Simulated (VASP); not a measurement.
TlB:

```
Tl B
1.0
     0.00000    2.91228    2.91228
     2.91228    0.00000    2.91228
     2.91228    2.91228    0.00000
Tl B
1 1
Direct
  0.75000 0.75000 0.75000
  0.00000 0.00000 0.00000
```

The cell was built by a generator and needn't be a form met in nature.

Base run:

```yaml
Program: VASP 6.6.1
Functional: PBE
Potentials_or_basis: VASP PAW PBE potentials, release 64 (Tl_d, B)
Cutoff: 520 eV
k_mesh: 8 × 8 × 8
Occupations: fermi-dirac, width 0.05 eV
Spin: no spin polarisation
```

Its results: band gap on the k mesh none (metal or under the smearing width); pressure -6.4 GPa.

Problem. The run is repeated on the same cell with these changes: functional from PBE to r2SCAN; further incar settings from ALGO = Normal; EDIFF = 1e-07; NBANDS = 15 to ALGO = Normal; EDIFF = 1e-06; NBANDS = 15. What comes out?

Solution. Band gap on the k mesh none (metal or under the smearing width); pressure -7.8 GPa.

Caveats: the PAW data sets were made with another functional, which shifts forces and pressure a little (some runs).

Not every run made on this cell is shown here.

Wall times with 2 atoms in the input: PBE single point, 36 s on one MPI rank of Intel Xeon Platinum 8175M (Skylake/Cascade Lake); r2SCAN single point, 54 s on one MPI rank of Intel Xeon Platinum 8375C (Ice Lake). Launch command: `mpirun -np 1 vasp_std > vasp.out`. This isn't a like-for-like benchmark. The hosts were shared, so the times are rough.
